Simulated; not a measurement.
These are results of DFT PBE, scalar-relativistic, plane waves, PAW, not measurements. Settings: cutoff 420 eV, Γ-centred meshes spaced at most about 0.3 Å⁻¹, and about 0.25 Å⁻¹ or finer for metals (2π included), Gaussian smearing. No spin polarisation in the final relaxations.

Temperature and zero-point effects are left out. All come from trial cells, and lower structures may exist.

Problem. Which of these relaxed structures of TaSi5 is the lowest in energy?
A.

```
CELL_PARAMETERS angstrom
4.49867 0.00000 0.00000
-2.24934 3.89596 0.00000
0.00000 0.00000 5.06258
ATOMIC_POSITIONS crystal
Ta 0.00000 0.00000 0.00000
Si 0.33333 0.66667 0.75214
Si 0.33333 0.66667 0.24786
Si 0.66667 0.33333 0.24786
Si 0.66667 0.33333 0.75214
Si 0.00000 0.00000 0.50000
```

B.

```
CELL_PARAMETERS angstrom
0.00000 3.50249 3.50249
3.50249 0.00000 3.50249
3.50249 3.50249 0.00000
ATOMIC_POSITIONS crystal
Ta 0.00000 0.00000 0.00000
Si 0.25000 0.25000 0.25000
Si 0.62446 0.62446 0.62446
Si 0.12662 0.62446 0.62446
Si 0.62446 0.62446 0.12662
Si 0.62446 0.12662 0.62446
```

C.

```
CELL_PARAMETERS angstrom
2.91371 0.00000 0.00000
-1.45685 2.52335 0.00000
0.00000 0.00000 12.53177
ATOMIC_POSITIONS crystal
Ta 0.00000 0.00000 0.00000
Si 0.66667 0.33333 0.83049
Si 0.00000 0.00000 0.66862
Si 0.66667 0.33333 0.50000
Si 0.00000 0.00000 0.33138
Si 0.66667 0.33333 0.16951
```

D.

```
CELL_PARAMETERS angstrom
2.40097 -3.88366 0.00000
2.40097 3.88366 0.00000
-0.60492 0.00000 4.86046
ATOMIC_POSITIONS crystal
Ta 0.90710 0.90710 0.04349
Si 0.72707 0.34118 0.73064
Si 0.63187 0.29616 0.22194
Si 0.29616 0.63187 0.22194
Si 0.34118 0.72707 0.73064
Si 0.11094 0.11094 0.55972
```

Solution. D. It has space group Cm (No. 8); the next, A, with space group P6/mmm (No. 191), lies 92 meV/atom higher. Counting Si atoms around Ta (those within 1.25 times the shortest such distance or 1.15 times the sum of covalent radii, 1.27 where that leaves under three; a plus sign parts nearer from farther groups), the lowest has Ta 12 and the next has Ta 2+12. The lowest and the next both hold Si–Si bonds in all directions. Even the lowest lies +0.10 eV/atom against the elements.

Spin–orbit coupling, which can matter for Ta, is left out. A magnetic state wasn't ruled out in cells without spin, among them Cm, P6/mmm, F-43m, P-6m2. Cells relaxed within their symmetry can be saddle points. The Cm cell of TaSi5 came from shaking the P6/mmm one. Some candidate types were left out of the draw beforehand, so a known form may be missing.

Run times: 4 of the runs behind this (PBE cell relaxation; inputs of 6 atoms) took 41 s to 6 min of wall time each, on one thread of Arm Neoverse V1. Launch command: `dft run input.yaml --threads 1 --pin off --max-ram 2560MiB --backend cpu --events-out ev --progress --plain --runs-dir out`. The hosts were shared with other jobs. The program was a development build.
